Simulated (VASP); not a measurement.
# ZnSe: convergence, elastic tensor from stress against strain

ZnSe, F-43m (no. 216), 2 atoms in the cell. PBEsol, elastic tensor from stress against strain; PAW potentials Se, Zn (PBE set). VASP 6.6.1.

Wanted: bulk modulus within 1.5 %; shear modulus within 3 %; lowest eigenvalue of the elastic tensor within 5 %.

Geometry: relaxed with this functional.

The series start from Plane-wave cutoff (eV): 410; k mesh: 8x8x8; Strain step: 0.005; SCF threshold (eV): 1e-7; Ions under strain: relaxed at each strain. Each series keeps the choices made before it, and each single choice may use up half of a tolerance. Times cover all steps of a run.

## Plane-wave cutoff (eV)

| Plane-wave cutoff (eV) | Bulk modulus (GPa) | Shear modulus (GPa) | Lowest eigenvalue of the elastic tensor (GPa) |
|---|---|---|---|
| 280 | 63.9 | 28.47 | 34.97 |
| 320 | 64.91 | 28.91 | 36.1 |
| 360 | 64.75 | 28.84 | 35.79 |
| 410 | 64.89 | 28.81 | 35.76 |
| 500 (reference) | 65.04 | 28.77 | 35.9 |

Chosen: 320, the loosest value from which every tighter one stays within half of the tolerance.

## k mesh

| k mesh | Bulk modulus (GPa) | Shear modulus (GPa) | Lowest eigenvalue of the elastic tensor (GPa) | Time (s) |
|---|---|---|---|---|
| 4x4x4 | 66.59 | 29.09 | 36.64 | 19 |
| 6x6x6 | 65.08 | 28.97 | 36.19 | 25 |
| 8x8x8 | 64.91 | 28.91 | 36.1 | 32 |
| 10x10x10 | 64.87 | 28.84 | 36.05 | 40 |
| 12x12x12 (reference) | 64.75 | 28.83 | 36 | 61 |

Chosen: 6x6x6.

## Strain step

| Strain step | Bulk modulus (GPa) | Shear modulus (GPa) | Lowest eigenvalue of the elastic tensor (GPa) | Time (s) |
|---|---|---|---|---|
| 0.005 | 65.08 | 28.97 | 36.19 | 25 |
| 0.0025 | 65.29 | 29.3 | 36.48 | 23 |
| 0.01 | 64.95 | 28.89 | 36.08 | 22 |
| 0.02 | 65.04 | 28.86 | 35.97 | 20 |
| 0.04 | 65.3 | 28.74 | 35.46 | 22 |

Chosen: 0.005; no other choice that stays within half of the tolerance saves 30 % of the time.

## SCF threshold (eV)

| SCF threshold (eV) | Bulk modulus (GPa) | Shear modulus (GPa) | Lowest eigenvalue of the elastic tensor (GPa) |
|---|---|---|---|
| 1e-6 | 65.11 | 29.23 | 36.19 |
| 1e-7 | 65.08 | 28.97 | 36.19 |
| 1e-8 (reference) | 65.15 | 28.95 | 36.19 |

Chosen: 1e-6.

## Ions under strain

| Ions under strain | Bulk modulus (GPa) | Shear modulus (GPa) | Lowest eigenvalue of the elastic tensor (GPa) | Time (s) |
|---|---|---|---|---|
| relaxed at each strain | 65.11 | 29.23 | 36.19 | 18 |
| clamped | 65.11 | 37.11 | 36.19 | 19 |

Chosen: relaxed at each strain.

## All choices together

| Input | Bulk modulus (GPa) | Shear modulus (GPa) | Lowest eigenvalue of the elastic tensor (GPa) | Time (s) |
|---|---|---|---|---|
| program defaults, k mesh 4x4x4 (naive) | 62.15 | 26.22 | 31.04 | 8.8 |
| chosen settings | 65.11 | 29.23 | 36.19 | 18 |
| reference settings throughout | 65 | 28.7 | 35.82 | 128 |

The tolerance is met.

## The input

INCAR:
```
SYSTEM = ZnSe
  ALGO = Normal
  EDIFF = 1E-6
  EDIFFG = -0.002
  ENCUT = 320
  GGA = PS
  IBRION = 2
  ISIF = 2
  ISMEAR = 0
  KPAR = 4
  LASPH = .TRUE.
  LCHARG = .FALSE.
  LREAL = .FALSE.
  LWAVE = .FALSE.
  NELM = 120
  NSW = 30
  PREC = Accurate
  SIGMA = 0.02
```

KPOINTS:
```
Automatic mesh
0
Gamma
  6 6 6
  0 0 0
```

POSCAR.step1:
```
SeZn
 1.0000000000000000
     0.0000000000000000    2.8205769940640719    2.8205769940640719
     2.8064741090937515    0.0000000000000000    2.8205769940640719
     2.8064741090937515    2.8205769940640719    0.0000000000000000
 Se  Zn
   1   1
Direct
  0.7500000000000000  0.7500000000000000  0.7499999999999999
  0.0000000000000000  0.0000000000000000  0.0000000000000000
```

POSCAR.step2:
```
SeZn
 1.0000000000000000
     0.0000000000000000    2.8205769940640719    2.8205769940640719
     2.8346798790343919    0.0000000000000000    2.8205769940640719
     2.8346798790343919    2.8205769940640719    0.0000000000000000
 Se  Zn
   1   1
Direct
  0.7500000000000000  0.7499999999999997  0.7500000000000000
  0.0000000000000000  0.0000000000000000 -0.0000000000000000
```

POSCAR.step3:
```
SeZn
 1.0000000000000000
     0.0000000000000000    2.8135255515789117    2.8135255515789117
     2.8205769940640719   -0.0070514424851602    2.8205769940640719
     2.8205769940640719    2.8205769940640719   -0.0070514424851602
 Se  Zn
   1   1
Direct
  0.7499999999999999  0.7500000000000000  0.7500000000000000
  0.0000000000000000  0.0000000000000000  0.0000000000000000
```

POSCAR.step4:
```
SeZn
 1.0000000000000000
     0.0000000000000000    2.8276284365492321    2.8276284365492321
     2.8205769940640719    0.0070514424851602    2.8205769940640719
     2.8205769940640719    2.8205769940640719    0.0070514424851602
 Se  Zn
   1   1
Direct
  0.7500000000000000  0.7500000000000000  0.7499999999999999
  0.0000000000000000  0.0000000000000000 -0.0000000000000000
```

Commands (each step's output is kept before the next begins):
```
cat potpaw_PBE.64/Se/POTCAR potpaw_PBE.64/Zn/POTCAR > POTCAR
cp POSCAR.step1 POSCAR
mpirun -np 4 vasp_std > vasp.out
rm WAVECAR CHG
cp POSCAR.step2 POSCAR
mpirun -np 4 vasp_std > vasp.out
rm WAVECAR CHG
cp POSCAR.step3 POSCAR
mpirun -np 4 vasp_std > vasp.out
rm WAVECAR CHG
cp POSCAR.step4 POSCAR
mpirun -np 4 vasp_std > vasp.out
```

Limits: the cell was relaxed beforehand at a higher cutoff and on a dense mesh; whether these settings would do for relaxing it wasn't tried.

The chosen input took VASP 6.6.1 18 s on 4 cores (Intel Xeon Platinum 8488C (Sapphire Rapids)), a shared host.

## An input that fails: cell left free, so the strain relaxes away

It runs to its end, but against the unchanged starting input it is off by 98 % in the bulk modulus, 98 % in the shear modulus, 98 % in the lowest eigenvalue of the elastic tensor.

Changes against the starting input:
```
(all steps)
- ISIF = 2
+ ISIF = 3
```
